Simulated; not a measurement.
```
Os O
1.0
     0.00000    2.42500    2.42500
     2.42500    0.00000    2.42500
     2.42500    2.42500    0.00000
Os O
1 2
Direct
  0.00000 0.00000 0.00000
  0.25000 0.25000 0.25000
  0.75000 0.75000 0.75000
```

| Property | Result |
| --- | --- |
| orbitals | PBE |
| datasets | hand-made PAW set at its accurate level |
| k mesh | 4×4×4 |
| empty bands | 184 |
| response cutoff | 200 eV |
| wave cutoff | 900 eV |
| frequencies | plasmon pole, fitted at 0 and 31.09i eV |
| q → 0 term | analytic weight of Carrier, Rohra and Görling |
| band sums | cut at the band count |
| spin-orbit coupling | off |

Program: an electronic-structure code. The Kohn-Sham gap (from k = (0.25, -0.5, -0.25) to k = (0, 0, -0.5)) is 0.98 eV.

(1) Estimate the linearised G0W0 gap between these edges.

Answers

(1) 1.88 eV, a change of +0.89 eV. The valence edge moves by -0.37 eV (Z = 0.80) and the conduction edge by +0.52 eV (Z = 0.80).

The cell is a model at fixed atoms and needn't be the relaxed known crystal. Open d or f shells are treated without spin polarisation, so the state needn't be the lowest. Points k are given in fractions of the reciprocal vectors. The mesh is coarse, so these are values at the stated settings, not converged ones. Band sums or response are cut, so the gap isn't at its basis limit. The gap is read on the mesh, and the crystal's band edges can lie off it.
